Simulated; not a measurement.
Method: DFT PBE, scalar-relativistic, plane waves, PAW. Settings: cutoff 420 eV, Γ-centred meshes spaced at most about 0.3 Å⁻¹, and about 0.25 Å⁻¹ or finer for metals (2π included), Gaussian smearing. Spin is collinear in cells that carry moments; the others ran without spin or lost their moments.

These are static total energies at zero pressure.

Two forms of Ga3Mo were relaxed alike.

A. (no moments)

```xyz
8
Lattice="5.4929 0.0000 0.0000 -2.7464 4.7570 0.0000 0.0000 0.0000 4.7735" Properties=species:S:1:pos:R:3 pbc="T T T"
Ga    2.7464    3.1652    1.1934
Ga   -1.3679    3.9611    3.5801
Ga    1.3785    0.7959    1.1934
Ga    0.0000    1.5918    3.5801
Ga    4.1143    0.7959    1.1934
Ga    1.3679    3.9611    3.5801
Mo    0.0000    3.1713    1.1934
Mo    2.7464    1.5857    3.5801
```

B. (parallel moments up to 0.6 μB)

```xyz
4
Lattice="-1.9082 1.9082 4.2492 1.9082 -1.9082 4.2492 1.9082 1.9082 -4.2492" Properties=species:S:1:pos:R:3 pbc="T T T"
Ga    0.0000    1.9082    2.1246
Ga    1.9082    0.0000    2.1246
Ga    0.0000    0.0000    4.2492
Mo    0.0000    0.0000    0.0000
```

Question: Which would you expect to be lower, and how large is the difference?

Answer: B is lower, by 142 meV/atom. A has the Ni3Sn (D0_19) type, space group P6_3/mmc (No. 194), 15.6 Å³/atom and no gap on its mesh; B has the TiAl3 (D0_22) type, space group I4/mmm (No. 139), 15.5 Å³/atom and no gap. Counting all near atoms (those within 1.25 times the shortest distance at each site), A and B both have Ga 12, Mo 12. Their magnetic states differ too, which can make part of the margin. Both come from invented guesses. The lowest form computed isn't among them: it has space group P4_2/mnm (No. 136), 19.9 Å³/atom and lies 36 meV/atom below the best shown.

Another magnetic order may lie lower. Cells relaxed within their symmetry can be saddle points. Some candidate types were left out of the draw beforehand, so a known form may be missing.
